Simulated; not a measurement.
Structure: CdI2, CdCl2 type, at its r2SCAN+rVV10 minimum. It is trigonal, R-3m (No. 166); conventional cell a = 4.251 Å, c = 20.679 Å, 35.95 Å³ an atom. Cd has 6 I at 2.99 Å; I has 3 Cd at 2.99 Å.

```xyz
3
Lattice="2.1253 1.2270 6.8930 -2.1253 1.2270 6.8930 0.0000 -2.4541 6.8930" Properties=species:S:1:pos:R:3 pbc="T T T"
Cd    0.0000    0.0000    0.0000
I     0.0000    0.0000    5.1767
I     0.0000    0.0000   15.5022
```

3 runs of a plane-wave code on this cell differ in the functional (and in the settings that go with it). Levels are in eV from each run's valence top; v1 is the last filled band, c1 the first empty one.

Run A, mean stress -2.0 GPa (compression positive):

| point | v2 | v1 | c1 | c2 |
| --- | --- | --- | --- | --- |
| Γ | -0.17 | -0.17 | 2.16 | 4.21 |
| T | -0.03 | -0.03 | 3.39 | 4.32 |
| H₂ | -0.73 | -0.62 | 2.85 | 5.25 |

Run B, mean stress +1.6 GPa (compression positive):

| point | v2 | v1 | c1 | c2 |
| --- | --- | --- | --- | --- |
| Γ | -0.16 | -0.16 | 2.44 | 4.41 |
| T | -0.03 | -0.03 | 3.60 | 4.54 |
| H₂ | -0.71 | -0.60 | 3.01 | 5.44 |

Run C, mean stress +0.8 GPa (compression positive):

| point | v2 | v1 | c1 | c2 |
| --- | --- | --- | --- | --- |
| Γ | -0.17 | -0.17 | 3.05 | 4.99 |
| T | -0.03 | -0.03 | 4.14 | 5.17 |
| H₂ | -0.72 | -0.61 | 3.46 | 5.96 |

Problem. Match the runs to LDA, PBE, r2SCAN.

Solution. A is LDA, B is PBE, C is r2SCAN. In order of the gap: LDA 1.87, PBE 2.07, r2SCAN 2.50 eV.

All values are calculated for a non-magnetic cell, which may be hypothetical.

Spin-orbit coupling is left out, which matters wherever the heavy atoms make up the band edges.

Time and hardware: 5 timed runs behind this (inputs of 3 atoms) needed 7.2 to 73 s of wall time each (median 15 s), on 2 threads of Intel Xeon at 2.7 GHz. Of these: LDA single point, 7.2 s; PBE band structure, 11 s; r2SCAN single point, 15 s; r2SCAN+rVV10 relaxation, 73 s. Launch command: `dft run input.yaml --threads 2 --pin off --max-ram 2211MiB --backend cpu --events-out ev --progress --plain --runs-dir out`. This isn't a like-for-like benchmark. The hosts were shared with other jobs. The program was a development build.
